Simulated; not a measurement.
The calculation used an electronic-structure code, DFT PBE, scalar-relativistic, plane waves, PAW. All cells share a 420 eV cutoff and Γ-centred k meshes spaced at most about 0.3 Å⁻¹ (about 0.25 or finer for metals, 2π included). Collinear spin in cells that started with moments and kept them past the coarse steps, no spin elsewhere.

Temperature and zero-point effects are left out.

Compare these two cells of TiMoSe₃, each relaxed at this level.

A. (no spin)

Space group P-6m2 (No. 187). a = 4.066 Å, b = 4.066 Å, c = 7.394 Å, α = 90.00°, β = 90.00°, γ = 120.00°
| atom | site | symmetry | x | y | z |
| --- | --- | --- | --- | --- | --- |
| Ti | 1a | -6m2 | 0.0000 | 0.0000 | 0.0000 |
| Mo | 1b | -6m2 | 0.0000 | 0.0000 | 0.5000 |
| Se | 2h | 3m. | 0.3333 | 0.6667 | 0.1866 |
| Se | 1f | -6m2 | 0.6667 | 0.3333 | 0.5000 |

B. (site moments Ti 0.1; Mo 2.6 μB)

Space group P4mm (No. 99). a = 4.944 Å, b = 4.944 Å, c = 5.909 Å, α = 90.00°, β = 90.00°, γ = 90.00°
| atom | site | symmetry | x | y | z |
| --- | --- | --- | --- | --- | --- |
| Ti | 1a | 4mm | 0.0000 | 0.0000 | 0.4665 |
| Mo | 1b | 4mm | 0.5000 | 0.5000 | 0.7417 |
| Se | 2c | 2mm. | 0.0000 | 0.5000 | 0.5972 |
| Se | 1a | 4mm | 0.0000 | 0.0000 | 0.0875 |

Problem. Which form is favoured at zero pressure, and by what margin per atom?

Solution. B is lower, by 123 meV/atom. A has space group P-6m2 (No. 187), 21.2 Å³/atom and no gap on its mesh; B has space group P4mm (No. 99), 28.9 Å³/atom and no gap. Counting Se atoms around Mo and Ti (those within 1.25 times the shortest such distance or 1.15 times the sum of covalent radii; a plus sign parts nearer from farther groups), A has Ti 6, Mo 3 and B has Ti 1+4, Mo 4. Their magnetic states differ too, which can make part of the margin. In A, around Ti lie 6 Se at 2.72 Å; Mo is surrounded by 3 Se at 2.35 Å and 6 Se at 3.30 Å; Se on a site of symmetry 3m has 3 Ti at 2.72 Å, 1 Se at 2.76 Å, 3 Se at 3.30 Å and 3 Mo at 3.30 Å; 1 more site not described. In B, around Ti lie 1 Se at 2.24 Å and 4 Se at 2.59 Å; Mo has 4 Se at 2.62 Å; around Se on a site of symmetry 2mm lie 2 Ti at 2.59 Å and 2 Mo at 2.62 Å; 1 more site not described. Both come from invented guesses.

No dispersion correction is applied, so the spacing and binding between layers, chains or molecules are poorly described (P4mm), and this can change margins and order among such cells. The magnetic state reached may not be the lowest. Cells relaxed within their symmetry can be saddle points. Some types were kept out of the candidates beforehand, so the set may lack a known form.

Of two of the runs behind this (PBE cell relaxation; inputs of 5 atoms), the shorter took 41 s of wall time and the longer 4.9 min, on one thread of AMD EPYC 9R45 (Zen 5). Launch command: `dft run input.yaml --threads 1 --pin off --max-ram 2560MiB --backend cpu --events-out ev --progress --plain --runs-dir out`. The hosts were shared, and the program was a development build.
